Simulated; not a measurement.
# Kick test of a cell of ZrTi3Si8

It was reached by relaxing an invented guess, and it needn't be the stable form of this composition.

Computed with an electronic-structure code, DFT PBE, scalar-relativistic, plane waves, PAW. Cutoff 420 eV; k points 6×6×8 on the computed 12-atom cell (Γ-centred); Gaussian smearing, width 0.10 eV; no spin polarisation.

The cell below (12 atoms, space group C222 (No. 21)) is relaxed within its symmetry.

```
Zr Ti Si
1.0
     4.19671   -4.33945    0.00000
     4.19671    4.33945    0.00000
     0.00000    0.00000    4.88582
Zr Ti Si
1 3 8
Direct
  0.00000 0.00000 0.50000
  0.00000 0.50000 0.74818
  0.50000 0.00000 0.25182
  0.50000 0.50000 0.00000
  0.83369 0.34489 0.24306
  0.34489 0.83369 0.75694
  0.16631 0.65511 0.24306
  0.65511 0.16631 0.75694
  0.65687 0.65687 0.50000
  0.16936 0.16936 0.00000
  0.34313 0.34313 0.50000
  0.83064 0.83064 0.00000
```

For the test it was strained at random (σ = 1.5 % a component), the atoms were moved at random (σ = 0.10 Å), and all was relaxed again on a coarse 4×4×4 mesh (in the run’s order of axes) with 0.20 eV smearing, with no symmetry imposed.

Question: Is the structure stable against such a distortion?

Answer: It returns, within 1 meV/atom of the unmoved cell on that mesh and with the same symmetry when read at 0.1 Å. No instability shows in this cell; modes of other wave vectors, which need another repeat, aren't tested.

Wall time of the runs with 12 atoms in the input, where recorded: PBE single point, 5.3 s; PBE cell relaxation (2 runs), 67 s to 2.2 min each. They ran on 4 threads of Intel Xeon at 2.7 GHz. The times give a sense of scale, and aren't a controlled comparison. The hosts were shared, so the times are rough. The program was a development build.
